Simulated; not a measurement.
BiSCl (Janus 1T monolayer) from LDA to hybrids

All numbers come from a plane-wave code. The cell comes from a prototype generator: it can be a known phase or a hypothetical one. No magnetic order is allowed.

The cell is BiSCl (Janus 1T monolayer); cell and atoms were relaxed with r2SCAN. The sheet's in-plane cell has a = 4.038 Å, b = 4.038 Å (γ = 120.0°), and its outermost atoms lie 3.17 Å apart along the normal. Around Bi lie 3 S at 2.73 Å and 3 Cl at 2.92 Å; around S lie 3 Bi at 2.73 Å; around Cl lie 3 Bi at 2.92 Å.

Relaxed lattice by functional, symmetry kept:
```tsv
functional	k mesh	a (Å)	thickness (Å)
PBE	12×12×1	4.064	3.19
r2SCAN	6×6×1	4.038	3.17
PBEsol	6×6×1	3.997	3.18
LDA	6×6×1	3.956	3.17
```

Gaps on the r2SCAN cell, each the least over its mesh and the special points:
```json
{"level": "LDA", "k mesh": "12×12×1", "gap (eV)": "1.64", "kind": "indirect", "edges": "(-0.109, 0.214, 0) → Γ", "least direct gap (eV)": "1.98", "rough cost": "50 core-seconds"}
{"level": "PBE", "k mesh": "12×12×1", "gap (eV)": "1.82", "kind": "indirect", "edges": "K–Γ (0.70) → Γ", "least direct gap (eV)": "2.14", "rough cost": "60 core-seconds"}
{"level": "PBE+SOC", "k mesh": "12×12×1", "gap (eV)": "1.28", "kind": "indirect", "edges": "(-0.109, 0.214, 0) → Γ", "least direct gap (eV)": "1.48", "rough cost": "4 core-minutes"}
{"level": "r2SCAN", "k mesh": "12×12×1", "gap (eV)": "2.14", "kind": "indirect", "edges": "(-0.109, 0.214, 0) → Γ", "least direct gap (eV)": "2.46", "rough cost": "120 core-seconds"}
{"level": "r2SCANh", "k mesh": "6×6×1", "gap (eV)": "2.64", "kind": "indirect", "edges": "(-0.109, 0.214, 0) → Γ", "least direct gap (eV)": "2.97", "rough cost": "22 core-minutes"}
{"level": "HSE06", "k mesh": "6×6×1", "gap (eV)": "2.54", "kind": "indirect", "edges": "(-0.109, 0.214, 0) → Γ", "least direct gap (eV)": "2.88", "rough cost": "28 core-minutes"}
{"level": "PBE0", "k mesh": "6×6×1", "gap (eV)": "3.21", "kind": "indirect", "edges": "(-0.109, 0.214, 0) → Γ", "least direct gap (eV)": "3.55", "rough cost": "29 core-minutes"}
```
PBE: smearing of 0.02 eV; the others have fixed occupations.
Wave cutoffs: 420 eV, 500 eV (r2SCAN, r2SCANh).
Points off the special ones are mesh points or PBE's searched band edges, reused at the other levels.
Costs come from shared machines and give only the order; PBE's includes the band path. The runs had 4 threads of Intel(R) Xeon(R) Processor @ 2.50GHz (Skylake/Cascade Lake), with other jobs on the host.

With HSE06 the valence top lies at k = (-0.109, 0.214, 0) and the conduction bottom at Γ, 2.54 eV higher; the smallest vertical gap, at Γ, is 2.88 eV. Spin-orbit coupling changes the PBE gap by -0.540 eV, to 1.28 eV.

r2SCAN covers 45 % of the step from PBE to HSE06, while HSE06 needs about 14 times r2SCAN's rough cost (on a coarser mesh). For gaps to 0.1 eV, spin-orbit coupling (up to 0.65 eV here) has to be included. Among these functionals the gap stays indirect.

Only the levels marked +SOC include spin-orbit coupling.

Coordinates of k points refer to the reciprocal vectors of the primitive cell of the runs.

For some runs the program warns that the potential is rough where the density is thin, which bears on empty states near the vacuum.
